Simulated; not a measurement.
Computed with DFT PBE, scalar-relativistic, plane waves, PAW. Settings: cutoff 420 eV, Γ-centred meshes spaced at most about 0.3 Å⁻¹, and about 0.25 Å⁻¹ or finer for metals (2π included), Gaussian smearing. No spin polarisation.

Energies over the elements count from the elements' standard structures at the same level (O₂ as a molecule), with no fitted energy shifts.

All energies are static (0 K, no zero-point motion). Larger cells and other orderings weren't all tried, so the list isn't exhaustive.

A search for Zn5O2 gave 4 distinct relaxed structures. Coordination counts Zn atoms around O (those within 1.25 times the shortest such distance or 1.15 times the sum of covalent radii). Cells relaxed within their symmetry can be saddle points.

Q: What is the best candidate for Zn5O2?

A: The one with space group P3m1 (No. 156), reached from: a cell proposed by chemical analogy. It has a = 3.139 Å, c = 11.592 Å, 14.1 Å³/atom, no gap on the mesh. Around Zn on its first site lie 3 O at 2.01 Å and 3 Zn at 2.80 Å; around Zn on its second site lie 4 O at 1.95–1.98 Å; Zn on its third site has 1 O at 1.95 Å and 3 Zn at 2.61 Å; O on its first site has 4 Zn at 1.95–2.01 Å; 3 more sites not described. Its energy over the elements is −0.69 eV/atom. It lies below the elements, which doesn't yet make it stable against other compounds or structures. An observed structure of this formula, if there is one, may be missing.

```cif
data_structure
_symmetry_space_group_name_H-M 'P 1'
_symmetry_Int_Tables_number 1
_cell_length_a 3.1395
_cell_length_b 3.1395
_cell_length_c 11.5916
_cell_angle_alpha 90.000
_cell_angle_beta 90.000
_cell_angle_gamma 120.000
_cell_volume 98.94
loop_
_atom_site_label
_atom_site_type_symbol
_atom_site_fract_x
_atom_site_fract_y
_atom_site_fract_z
_atom_site_occupancy
Zn1 Zn 0.33333 0.66667 0.48449 1
Zn2 Zn 0.00000 0.00000 0.24108 1
Zn3 Zn 0.66667 0.33333 0.00340 1
Zn4 Zn 0.66667 0.33333 0.66915 1
Zn5 Zn 0.33333 0.66667 0.84109 1
O1 O 0.00000 0.00000 0.40921 1
O2 O 0.66667 0.33333 0.17159 1
```

Q: How much higher is the R-3m structure with 12.8 Å³/atom and coordination O 6 (reached from: a cell proposed by chemical analogy)?

A: 59 meV/atom. It has no gap on its mesh.

Q: How much higher is the I4/mmm structure with 23.0 Å³/atom and coordination O 4 (reached from: Ga2Te5 type (I4/m), changed on relaxing)?

A: 138 meV/atom. Its gap on the mesh is 1.07 eV.
